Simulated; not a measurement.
All numbers below come from an electronic-structure code, DFT PBE, scalar-relativistic, plane waves, PAW. All cells share a 420 eV cutoff and Γ-centred k meshes spaced at most about 0.3 Å⁻¹ (about 0.25 or finer for metals, 2π included). No spin polarisation.

Each guess is relaxed in cell and atoms at zero pressure, on a coarse mesh first where it starts far from rest and then on a converged one. The steps can't lower the symmetry of the start, but it can rise. Energies are static (0 K, no zero-point motion).

Two unrelaxed guesses for La2AlN2:

A.

```
La Al N
1.0
    -1.89928    1.89928    6.73505
     1.89928   -1.89928    6.73505
     1.89928    1.89928   -6.73505
La Al N
2 1 2
Direct
  0.83514 0.83514 0.00000
  0.16486 0.16486 0.00000
  0.50000 0.50000 0.00000
  0.65081 0.65081 0.00000
  0.34919 0.34919 0.00000
```

B.

```
La Al N
1.0
    -2.09425    2.09425    5.22093
     2.09425   -2.09425    5.22093
     2.09425    2.09425   -5.22093
La Al N
2 1 2
Direct
  0.37500 0.37500 0.00000
  0.62500 0.62500 0.00000
  0.00000 0.00000 0.00000
  0.75000 0.25000 0.50000
  0.25000 0.75000 0.50000
```

Question: Where do they end, and which end is lower?

Answer: A ends lower, by 0.50 eV/atom. A: I4/mmm at 19.4 Å³/atom → I4/mmm at 18.2 Å³/atom; B: I4/mmm at 18.3 Å³/atom → I4/mmm at 23.1 Å³/atom. Counting N atoms around Al and La (those within 1.25 times the shortest such distance or 1.15 times the sum of covalent radii, 1.27 where that leaves under three; a plus sign parts nearer from farther groups; the shortest distance is added where it exceeds 1.18 times the sum of covalent radii), the end of A has La 1+4, Al 2 and the end of B has La 4, Al 8 from 3.7 Å. End of A. Conventional cell: a = 3.797 Å, c = 12.655 Å. La has 1 N at 2.45 Å, 4 N at 2.69 Å and 4 Al at 3.29 Å; around Al lie 2 N at 1.97 Å and 8 La at 3.29 Å; N has 1 Al at 1.97 Å, 1 La at 2.45 Å and 4 La at 2.69 Å. End of B. Conventional cell: a = 4.394 Å, c = 11.967 Å. Around La lie 4 N at 2.40 Å, 4 La at 3.66 Å, 4 Al at 3.71 Å and 1 Al at 3.96 Å; Al is surrounded by 8 La at 3.71 Å, 8 N at 3.71 Å and 2 La at 3.96 Å; N has 4 La at 2.40 Å, 4 N at 3.11 Å and 4 Al at 3.71 Å.

Ends held by symmetry can be saddle points. In I4/mmm at 18.2 Å³/atom, I4/mmm at 23.1 Å³/atom an odd number of electrons in the primitive cell allows no gap without spin; a larger cell or a magnetic state could open one.
